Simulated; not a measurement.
Theory: DFT PBE, scalar-relativistic, plane waves, PAW. All cells share a 420 eV cutoff and Γ-centred k meshes spaced at most about 0.3 Å⁻¹ (about 0.25 or finer for metals, 2π included). No spin polarisation in the final relaxations.

Temperature and zero-point effects are left out. All come from trial cells, and lower structures may exist.

**Question.** Which of these relaxed structures of Li2SiN3 is the lowest in energy?
A. Space group P-6m2 (No. 187), hexagonal, a = 3.150 Å, c = 7.907 Å. Li is surrounded by 6 N at 2.24 Å and 1 Li at 2.63 Å; Si has 3 N at 1.82 Å; N on its first site has 3 N at 1.82 Å and 6 Li at 2.24 Å; N on its second site is surrounded by 3 Si at 1.82 Å; 1 more site not described.
B. Space group R-3m (No. 166), trigonal, a = 4.797 Å, c = 7.519 Å. Li has 3 N at 1.98 Å and 1 Li at 2.18 Å; around Si lie 6 N at 1.87 Å; N has 2 Si at 1.87 Å and 2 Li at 1.98 Å.
C. Space group P6/mmm (No. 191), hexagonal, a = 3.739 Å, c = 3.804 Å. Li is surrounded by 2 N at 1.90 Å, 3 Li at 2.16 Å and 3 N at 2.16 Å; Si is surrounded by 2 N at 1.90 Å and 6 N at 2.16 Å; N on a site of symmetry -6m2 is surrounded by 2 Li at 1.90 Å, 3 N at 2.16 Å and 3 Si at 2.16 Å; N on a site of symmetry 6/mmm has 2 Si at 1.90 Å and 6 Li at 2.16 Å.
D. Space group P6_3/mmc (No. 194), hexagonal, a = 5.026 Å, c = 5.222 Å. Li is surrounded by 3 N at 2.00 Å; Si is surrounded by 6 N at 1.86 Å; around N lie 2 Si at 1.86 Å, 2 Li at 2.00 Å and 2 N at 2.30 Å.

**Answer.** D. It has space group P6_3/mmc (No. 194); the next, B, with space group R-3m (No. 166), lies 53 meV/atom higher. Counting N atoms around Li and Si (those within 1.25 times the shortest such distance or 1.15 times the sum of covalent radii, 1.27 where that leaves under three), the lowest and the next both have Li 3, Si 6. Even the lowest lies +0.06 eV/atom against the elements.

Weakly bound directions are ill-defined at this level, which has no dispersion term (P-6m2), and this can change margins and order among such cells. In R-3m, P6/mmm, P-6m2 an odd number of electrons in the primitive cell allows no gap without spin; a larger cell or a magnetic state could open one. A magnetic state wasn't ruled out in cells without spin, among them P6/mmm. Cells relaxed within their symmetry can be saddle points. Some structure types and database cells were kept out of the candidates from the start, so a known form may be missing.

Time and hardware: 4 of the runs behind this (PBE cell relaxation; inputs of 6 to 12 atoms) took 58 s to 3.9 min of wall time each, on one thread of Intel Xeon at 2.5 GHz (Skylake/Cascade Lake). Launch command: `dft run input.yaml --threads 1 --pin off --max-ram 2560MiB --backend cpu --events-out ev --progress --plain --runs-dir out`. The hosts were shared, so the times are rough. The program was a development build.
